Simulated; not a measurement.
**Two self-consistent states of NiO, rocksalt type**

Aim: solve NiO, rocksalt type (a structure type of another compound, with these elements put in) from each of its saved states, at one geometry and mesh, and see which is lowest and how they differ.

Computed, not measured: unnamed code, DFT, r2SCAN, plane waves, PAW.

## 1. Geometry

Symmetry: Fm-3m, No. 225, cubic system. The conventional cell has a = 4.244 Å, b = 4.244 Å, c = 4.244 Å, α = 90.00°, β = 90.00°, γ = 90.00°. Ni (site symmetry m-3m) is surrounded by 6 O at 2.12 Å. O (site symmetry m-3m) is surrounded by 6 Ni at 2.12 Å.

Its coordinates follow in the input file.

The states: A, Ni1 down, Ni2 down (collinear spin); B, Ni1 up, Ni2 down (collinear spin). Each run reads its own saved solution as saved_state.

## 2. Run from state A

input.yaml

```yaml
crystal:
  lattice:
    - [4.2435431, 2.12177155, 2.12177155]
    - [2.12177155, 4.2435431, 2.12177155]
    - [2.12177155, 2.12177155, 4.2435431]
  atoms:
    - { symbol: Ni, position: [0.0, 0.0, 0.0], spin: -1.0 }
    - { symbol: Ni, position: [0.5, 0.5, 0.5], spin: -1.0 }
    - { symbol: O, position: [0.25, 0.25, 0.25] }
    - { symbol: O, position: [0.75, 0.75, 0.75] }
kpoints:
  mp_grid: { grid: [7, 7, 7], shift: [0, 0, 0] }
magnetization:
  spin_polarized: true
scf:
  occupations: { method: fermi_dirac }
  lower_state_search: "off"
  max_iter: 200
hamiltonian:
  pseudopotentials: { kind: paw }
  xc: r2scan
basis:
  ecutwfc: 500
  fft_grid_basis: typed
output:
  forces: true
  stress: true
  eigenvalues: true
  bader: true
  populations: true
  elf: true
  write_potential: true
  volumetric_format: npy
  dos:
    e_range: [-12, 8]
    de: 0.05
    projected: { site_lists: { Ni: [Ni], O: [O] } }
checkpoint:
  read: saved_state
```

## 4. State B: the run

input.yaml: that of step 2 with these lines changed.

```diff
@@ -6,4 +6,4 @@
   atoms:
-    - { symbol: Ni, position: [0.0, 0.0, 0.0], spin: -1.0 }
-    - { symbol: Ni, position: [0.5, 0.5, 0.5], spin: -1.0 }
+    - { symbol: Ni, position: [0.0, 0.0, 0.0], spin: 2.0 }
+    - { symbol: Ni, position: [0.5, 0.5, 0.5], spin: -2.0 }
     - { symbol: O, position: [0.25, 0.25, 0.25] }
@@ -12,2 +12,13 @@
   mp_grid: { grid: [7, 7, 7], shift: [0, 0, 0] }
+  band_path:
+    path:
+      - [0.0, 0.0, 0.0]
+      - [0.5, 1.0, 0.5]
+      - [0.875, 1.25, 0.875]
+      - [1.125, 1.125, 0.75]
+      - [0.0, 0.0, 0.0]
+      - [1.0, 1.0, 1.0]
+      - [1.0, 1.25, 0.75]
+      - [0.5, 1.0, 0.5]
+    npoints: 8
 magnetization:
```

(Steps that only read results are left out.)

Q: Predict the outcome of this session. Wanted: for each run, free energy; largest site moment; size of the net moment; gap; pressure; largest force.

As calculated:

```csv
state,free energy (meV/atom),largest site moment (μB),size of the net moment (μB/cell),gap (eV),pressure (GPa),largest force (eV/Å),SCF cycles
A,73.8,1.68,4.00,0.95,-7.7,0.00,14
B,0.0,1.59,0.00,2.38,-11.0,0.00,11
```

State B lies lowest, 73.8 meV per atom under state A. Gaps that take in a band path and gaps read on the mesh alone aren't sampled alike. At the same volume their pressures differ by 3.3 GPa. Every run converged, so convergence alone does not show that a state is the lowest.

Caveats: gaps of Fe, Co and Ni magnets can come out low on these datasets.

Cost: of two timed runs behind this (inputs of 4 atoms), the shorter took 46 s of wall time and the longer 50 s, on one thread (processor not recorded). The program was a development build.
